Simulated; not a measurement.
Input

```yaml
crystal:
  lattice:
    - [3.6651870125, 0.0, 0.0]
    - [-1.8325935062, 3.1741450625, 0.0]
    - [0.0, 0.0, 11.7566556307]
  atoms:
    - { symbol: La, position: [0.0, 0.0, 1.0] }
    - { symbol: La, position: [0.0, 1.0, 0.5] }
    - { symbol: La, position: [0.3333333333, 0.6666666667, 0.75] }
    - { symbol: La, position: [0.6666666667, 0.3333333333, 0.25] }
hamiltonian:
  xc: pbesol
  pseudopotentials:
    kind: paw
    paw:
      La: "pseudopotentials/La.paw"
basis:
  ecutwfc: 420
  fft_grid_basis: typed
kpoints:
  mp_grid: { grid: [13, 13, 4], shift: [0, 0, 0] }
magnetization:
  spin_polarized: false
scf:
  occupations: { method: fermi_dirac, width: 0.1 }
```

Output

```
Warning: the record states the generating functional pbe (its physics header spells it `PBE`), which answers neither for hamiltonian.xc's functional nor for the pbesol family's — results may be inconsistent (PPs are generated against a specific XC)
Engine: dft, aarch64-unknown-linux-gnu
Pseudopotentials: kind: paw
Pseudopotential: La, paw, valence charge 11, recommended cutoff 420 eV (normal) 
Functional definition: PBEsol
  exchange = pbesol_x
  correlation = pbesol_c
Crystal: 4 atoms, lattice volume = 136.775 Å³
Basis set: ecut = 420 eV, 2667 PW (Γ)
Bands: 27, of which v1, the nominal top of the filled ones, is band 22 counted from 1 (21 counted from 0)
Symmetry: 24 space group operations
Space group: P63/mmc (ITA 194), of the structure as read, at distance tolerance 5.2e-5 Å
k-points: 63 of 676
Non-local potential: La, projectors of the file, l = 0: 3, l = 1: 2, l = 2: 2, l = 3: 3
PAW form: soft (Blöchl's): semilocal exchange-correlation on the pseudo side does not see the compensation charge
PAW frozen core: La, regenerated for the run's functional, and the local potential with it (the file was generated under x = pbe(κ = 0.804, μ = 0.2195149727645171), c = pbe(β = 0.06672455060314922))
PAW one-centre angular grid: La, 590 points (default); XC on 64 Gauss nodes
Initial density: superposition of atomic densities (neutral atoms: chi_scale 0, normalization atom), corrected by the library's trained network
Initial wavefunctions: pseudopotential atomic-orbital guess
Functional: x = pbesol(κ = 0.804, μ = 0.12345679012345678), c = pbesol(β = 0.046)
SCF iter   1: F=—  HF=-24645.213763 eV  |F-HF|=—  |Δ(HF+E_count)|=         —  Δρ=4.12e-3  dr2=2.45e-2  ethr=1.77e-3  ⟨swp⟩=6.0  Hψ=8292  notcnv=0
SCF iter   2: F=—  HF=-24645.209614 eV  |F-HF|=—  |Δ(HF+E_count)|=   4.15e-3  Δρ=2.60e-3  dr2=1.06e-2  ethr=5.56e-5  ⟨swp⟩=2.3  Hψ=3383  notcnv=0
SCF iter   3: F=—  HF=-24645.208093 eV  |F-HF|=—  |Δ(HF+E_count)|=   1.52e-3  Δρ=3.61e-4  dr2=1.64e-4  ethr=2.41e-5  ⟨swp⟩=1.8  Hψ=2335  notcnv=0
SCF iter   4: F=—  HF=-24645.208083 eV  |F-HF|=—  |Δ(HF+E_count)|=   9.18e-6  Δρ=1.24e-4  dr2=1.59e-5  ethr=3.72e-7  ⟨swp⟩=2.1  Hψ=2194  notcnv=0
SCF iter   5: F=—  HF=-24645.208085 eV  |F-HF|=—  |Δ(HF+E_count)|=   1.74e-6  Δρ=2.46e-5  dr2=1.19e-6  ethr=3.62e-8  ⟨swp⟩=2.1  Hψ=2321  notcnv=0
SCF iter   6: F=—  HF=-24645.208085 eV  |F-HF|=—  |Δ(HF+E_count)|=   6.79e-8  Δρ=6.75e-6  dr2=1.49e-7  ethr=2.27e-10  ⟨swp⟩=3.2  Hψ=4822  notcnv=0
SCF iter   7: F=-24645.208085 eV  HF=-24645.208085 eV  |F-HF|=5.55e-9  |Δ(HF+E_count)|=   1.62e-8  Δρ=1.97e-6  dr2=9.34e-9  ethr=2.27e-10  ⟨swp⟩=2.1  Hψ=3094  notcnv=0
SCF 1 converged in 7 iterations: F = -24645.208085 eV  dr2 = 9.34e-9
SCF converged after 7 iterations
Free energy (F): -24645.208085 eV
Harris-Foulkes:  -24645.208085 eV  (|F-HF|=5.55e-9)
Internal energy: -24645.004051 eV  (E = F + TS)
E sigma→0 (E₀):  -24645.106068 eV
Entropy (-TS):   -0.204034 eV (-51.009 meV/atom)
Fermi energy:    11.998905 eV
--- Per-component energies (eV) ---
  E_band       = -134.022971
  E_kinetic    = 776.978877
  E_local      = -1230.910305  (includes V_loc(G=0)·N_el)
  E_nonlocal   = 385.894857
  E_hartree    = 391.385428
  E_xc         = -555.096469
  E_vxc        = -591.347161  (∫ρ·V_xc dr)
  E_paw        = -21313.220799  (= ΣΔE_a)
  E_vpaw       = -257.409076  (= ΣTr[D̂ρ^β])
  E_aug_tail   = -0.000001  (compensation charges beyond the density's cutoff)
  E_ewald      = -3100.713677
  E_core_change = 0.678038  (= ΣΔE_core)
  E_smearing   = -0.204034  (= −TS)
  E_closure    = 0.000000  (closes the sum)
  Σ components = -24645.208085   (vs F -24645.208085, Δ=0.00e0)
```

A run of the calculation behind this (4 atoms in its input) took 3.6 s on 4 threads (processor not recorded). The program was a development build.
